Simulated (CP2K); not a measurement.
GeSe:

```
Ge Se
1.0
     4.48847    0.00000    0.00000
     2.24424    3.88713    0.00000
     2.24424    1.29571    3.66482
Ge Se
1 1
Direct
  0.00000 0.00000 0.00000
  0.75000 0.75000 0.75000
```

The cell was built by a generator and needn't be a form met in nature.

Program: CP2K 2026.2. Alike in all runs: task atomic charges; potentials or basis POTENTIAL_UZH Ge GTH-PBE-q4, Se GTH-PBE-q6; TZVP-MOLOPT-PBE-GTH basis; no spin polarisation; cell as given; k mesh 7 × 7 × 7; smearing fermi-dirac 0.05 eV.

Task: Order these runs on this cell by their pressure, lowest first.
A. level HLE16
B. level RPBE
C. level LDA

Result: A (-4.7 GPa), C (-1.5 GPa), B (0.7 GPa).

Caveats: the potentials were made for another functional, which shifts forces and pressure; the basis of atomic orbitals isn't converged, which shifts pressures, moduli and gaps; the potentials were made for a functional far from this one (some runs).

Runs at the PBE level aren't shown here.

Timing: 3 timed runs behind this (inputs of 2 atoms) took 12 to 14 s of wall time each, on one thread of Arm Neoverse V1. Launch command: `OMP_NUM_THREADS=1 cp2k.psmp -i gese_charges.inp -o gese_charges.out`. The hosts were shared with other jobs, which can slow a run.
